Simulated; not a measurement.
Start of a relaxation of DyPbC:

```xyz
6
Lattice="4.5307 0.0000 0.0000 0.0000 4.5307 0.0000 0.0000 0.0000 7.7225" Properties=species:S:1:pos:R:3 pbc="T T T"
Dy    0.0000    0.0000    0.0000
Dy    2.2653    2.2653    0.0000
Pb    2.2653    0.0000    1.5453
Pb    0.0000    2.2653    6.1772
C     2.2653    0.0000    4.9856
C     0.0000    2.2653    2.7368
```

Level of theory: DFT PBE, scalar-relativistic, plane waves, PAW, and for the lanthanide a 4f-in-core norm-conserving potential. Cutoff 630 eV, Gaussian smearing, Γ-centred meshes. Cell and atoms relax first on a coarse mesh and then on a finer one. In between, the cell is made exact in the group found at 0.06 Å. In metals the finer mesh still leaves noise of several meV/atom or more. The steps can't lower the symmetry of their start. No spin polarisation.

A guess keeps its type if space group and coordination stay and the shape of the cell changes little (axis ratios within about 15 %, angles within 6°); the volume may change.

Task: Does it keep its structure type, or change into something else?

Result: It doesn't keep its type. The symmetry stays P4/nmm (No. 129). The volume per atom shrinks by 11.4 %, from 26.4 to 23.4 Å³. The shortest distance goes from 2.74 Å (Dy–Pb) to 2.27 Å (Pb–C). The ratio c/a of the conventional cell changes by a factor of 0.74. Counting neighbours within 15 % of an atom's shortest distance, the start has C 13, Dy 4, Pb 4 and the end C 5, Dy 4, Pb 1. In detail, at the end around Dy lie 4 C at 2.46 Å, 4 Dy at 3.41 Å and 4 Pb at 3.68 Å; around Pb lie 1 C at 2.27 Å, 4 Pb at 3.44 Å and 4 Dy at 3.68 Å; C is surrounded by 1 Pb at 2.27 Å and 4 Dy at 2.46 Å.

```xyz
6
Lattice="4.8162 0.0000 0.0000 0.0000 4.8162 0.0000 0.0000 0.0000 6.0522" Properties=species:S:1:pos:R:3 pbc="T T T"
Dy    0.0000    0.0000    0.0000
Dy    2.4081    2.4081    0.0000
Pb    2.4081    0.0000    3.2730
Pb    0.0000    2.4081    2.7792
C     2.4081    0.0000    5.5463
C     0.0000    2.4081    0.5059
```

The last run used an 8×8×6 mesh (in the run's order of axes) for its 6-atom cell and Gaussian smearing of 0.10 eV. Spin–orbit coupling, which can matter for Pb, is left out. A structure relaxed within its symmetry needn't be a true minimum.

The lanthanide is trivalent by construction, without f bands, f moments or other valences.

Wall times with 6 atoms in the input, where recorded: PBE single point, 14 s; PBE cell relaxation (3 runs), 56 s to 2.7 min each. They ran on one thread of Arm Neoverse V2. Launch command: `dft run input.yaml --threads 1 --pin off --max-ram 2560MiB --backend cpu --events-out ev --progress --plain --runs-dir out`. This isn't a like-for-like benchmark. The hosts were shared, so the times are rough. The program was a development build.
